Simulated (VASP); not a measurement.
**BeSe (zincblende): a GW calculation on PBE orbitals in VASP**

INCAR, step 1 (ground state)

```
LCHARG = .FALSE.
PREC = Accurate
SIGMA = 0.01
LREAL = .FALSE.
LWAVE = .TRUE.
ISMEAR = 0
NELM = 120
EDIFF = 1E-7
GGA = PE
LASPH = .TRUE.
ENCUT = 550
```

INCAR, step 2 (empty bands)

```
NBANDS = 107
SIGMA = 0.01
GGA = PE
ISMEAR = 0
NELM = 1
PREC = Accurate
LCHARG = .FALSE.
EDIFF = 1E-7
LREAL = .FALSE.
LWAVE = .TRUE.
ENCUT = 550
LOPTICS = .TRUE.
LASPH = .TRUE.
ISTART = 1
ALGO = Exact
```

INCAR, step 3 (GW)

```
NBANDSGW = 13
LCHARG = .FALSE.
ISMEAR = 0
GGA = PE
PRECFOCK = Fast
ENCUT = 550
NELMGW = 3
LWAVE = .FALSE.
LREAL = .FALSE.
LASPH = .TRUE.
NOMEGA = 64
ALGO = EVGW0
ENCUTGWSOFT = 120
EDIFF = 1E-7
SIGMA = 0.01
NELM = 120
ENCUTGW = 120
PREC = Accurate
ISTART = 1
NBANDS = 107
```

KPOINTS

```
KPOINTS created by Atomic Simulation Environment
0
Gamma
6 6 6
0 0 0
```

POSCAR

```
Be Se
 1.0000000000000000
    -0.0000000000000000    2.5810353740689878    2.5810353740689878
     2.5810353740689878    0.0000000000000000    2.5810353740689878
     2.5810353740689878    2.5810353740689878    0.0000000000000000
 Be  Se
   1   1
Cartesian
  0.0000000000000000  0.0000000000000000  0.0000000000000000
  1.2905176870344939  1.2905176870344939  1.2905176870344939
```

VASP ran with the GW set of PAW datasets (10 valence electrons in the cell).

Command

```
mpirun -np 1 vasp_std
```

From OUTCAR

```
k-points           NKPTS =     16   k-points in BZ     NKDIM =    216   number of bands    NBANDS=    107

   NELECT =      10.0000    total number of electrons

   dimension x,y,z NGX =    28 NGY =   28 NGZ =   28
   dimension x,y,z NGXF=    56 NGYF=   56 NGZF=   56

  energy-cutoff  :      550.00
  volume of cell :       34.39
      direct lattice vectors                 reciprocal lattice vectors
     0.000000000  2.581035374  2.581035374    -0.193720708  0.193720708  0.193720708
     2.581035374  0.000000000  2.581035374     0.193720708 -0.193720708  0.193720708
     2.581035374  2.581035374  0.000000000     0.193720708  0.193720708 -0.193720708

 k-points in reciprocal lattice and weights: KPOINTS created by Atomic Simulation Env
   0.00000000  0.00000000  0.00000000       0.005
   0.16666667  0.00000000  0.00000000       0.037
   0.33333333  0.00000000  0.00000000       0.037
   0.50000000  0.00000000  0.00000000       0.019
   0.16666667  0.16666667  0.00000000       0.028
   0.33333333  0.16666667  0.00000000       0.111
   0.50000000  0.16666667  0.00000000       0.111
  -0.33333333  0.16666667  0.00000000       0.111
   ...

 QP shifts <psi_nk| G(iteration)W_0 |psi_nk>: iteration 1
 for sc-GW calculations column KS-energies equals QP-energies in previous step
 and V_xc(KS)=  KS-energies - (<T + V_ion + V_H > + <T+V_H+V_ion>^1  + <V_x>^1)

 k-point   1 :       0.0000    0.0000    0.0000
  band No.  KS-energies  QP-energies   sigma(KS)   V_xc(KS)     V^pw_x(r,r')   Z            occupation Imag(sigma)

      1     -96.7193    -106.6196     -49.3017     -35.3129     -57.3686       0.7077       2.0000       0.7894
      2     -10.6030     -11.8938     -14.0610     -12.3188     -20.1990       0.7409       2.0000       1.8471
      3       3.1189       2.2097     -13.7018     -12.5594     -14.9429       0.7958       2.0000       0.2313
      4       3.1189       2.2097     -13.7018     -12.5594     -14.9429       0.7958       2.0000       0.2313
      5       3.1189       2.2097     -13.7018     -12.5594     -14.9429       0.7958       2.0000       0.2313
      6       7.4165       8.0588      -9.5971     -10.3969      -5.5937       0.8031       0.0000      -0.3237
      7       8.1197       8.7261      -9.4094     -10.1714      -5.2849       0.7958       0.0000      -0.3435
      8       8.1197       8.7261      -9.4094     -10.1714      -5.2849       0.7958       0.0000      -0.3435
      9       8.1197       8.7261      -9.4094     -10.1714      -5.2849       0.7958       0.0000      -0.3435
     10      15.1406      15.4411      -8.7122      -9.0954      -3.1794       0.7844       0.0000      -0.7624
     11      15.6076      16.2188      -9.2306      -9.9956      -4.2683       0.7989       0.0000      -0.6171
     12      15.6076      16.2188      -9.2306      -9.9956      -4.2683       0.7989       0.0000      -0.6171
     13      17.6413      18.0679      -7.6438      -8.1681      -2.2283       0.8137       0.0000      -0.9537

 ...

 QP shifts <psi_nk| G(iteration)W_0 |psi_nk>: iteration 2

 k-point   1 :       0.0000    0.0000    0.0000
  band No. old QP-enery  QP-energies   sigma(KS)   T+V_ion+V_H  V^pw_x(r,r')   Z            occupation Imag(sigma)

      1    -106.6196    -109.4157     -49.2547     -61.4064     -57.3686       0.6918       2.0000       0.8093
      2     -11.8938     -12.1815     -13.9980       1.7159     -20.1990       0.7408       2.0000       1.8820
      3       2.2097       2.0714     -13.6413      15.6783     -14.9429       0.8006       2.0000       0.2357
      4       2.2097       2.0714     -13.6413      15.6783     -14.9429       0.8006       2.0000       0.2357
      5       2.2097       2.0714     -13.6413      15.6783     -14.9429       0.8006       2.0000       0.2357
      6       8.0588       8.1329      -9.6625      17.8134      -5.5937       0.8043       0.0000      -0.3329
      7       8.7261       8.7987      -9.4740      18.2911      -5.2849       0.7974       0.0000      -0.3516
      8       8.7261       8.7987      -9.4740      18.2911      -5.2849       0.7974       0.0000      -0.3516
      9       8.7261       8.7987      -9.4740      18.2911      -5.2849       0.7974       0.0000      -0.3516
     10      15.4411      15.5236      -8.6897      24.2359      -3.1794       0.7845       0.0000      -0.7363
     11      16.2188      16.2906      -9.2945      25.6032      -4.2683       0.7987       0.0000      -0.6288
     12      16.2188      16.2906      -9.2945      25.6032      -4.2683       0.7987       0.0000      -0.6288
     13      18.0679      18.1273      -7.6683      25.8094      -2.2283       0.8121       0.0000      -0.9446

 ...

 QP shifts <psi_nk| G(iteration)W_0 |psi_nk>: iteration 3

 k-point   1 :       0.0000    0.0000    0.0000
  band No. old QP-enery  QP-energies   sigma(KS)   T+V_ion+V_H  V^pw_x(r,r')   Z            occupation Imag(sigma)

      1    -109.4157    -110.3313     -49.3023     -61.4064     -57.3686       0.7081       2.0000       0.7905
      2     -12.1815     -12.2449     -13.9829       1.7159     -20.1990       0.7410       2.0000       1.8976
      3       2.0714       2.0484     -13.6356      15.6783     -14.9429       0.8015       2.0000       0.2359
      4       2.0714       2.0484     -13.6356      15.6783     -14.9429       0.8015       2.0000       0.2359
      5       2.0714       2.0484     -13.6356      15.6783     -14.9429       0.8015       2.0000       0.2359
      6       8.1329       8.1412      -9.6702      17.8134      -5.5937       0.8047       0.0000      -0.3338
      7       8.7987       8.8071      -9.4819      18.2911      -5.2849       0.7977       0.0000      -0.3526
      8       8.7987       8.8071      -9.4819      18.2911      -5.2849       0.7977       0.0000      -0.3526
      9       8.7987       8.8071      -9.4819      18.2911      -5.2849       0.7977       0.0000      -0.3526
     10      15.5236      15.5380      -8.6940      24.2359      -3.1794       0.7845       0.0000      -0.7374
     11      16.2906      16.2997      -9.3013      25.6032      -4.2683       0.7988       0.0000      -0.6293
     12      16.2906      16.2997      -9.3013      25.6032      -4.2683       0.7988       0.0000      -0.6293
     13      18.1273      18.1363      -7.6710      25.8094      -2.2283       0.8120       0.0000      -0.9431

 ...
```

| Quantity | Value |
| --- | --- |
| PBE gap on the mesh | 2.64 eV |
| G₀W₀ gap on the mesh | 3.87 eV |

These GW values are short of the basis and mesh limit.

The run (its last step) took about 12 min on one core of a shared host (Intel Xeon Platinum 8488C) and held 0.64 GiB at most.
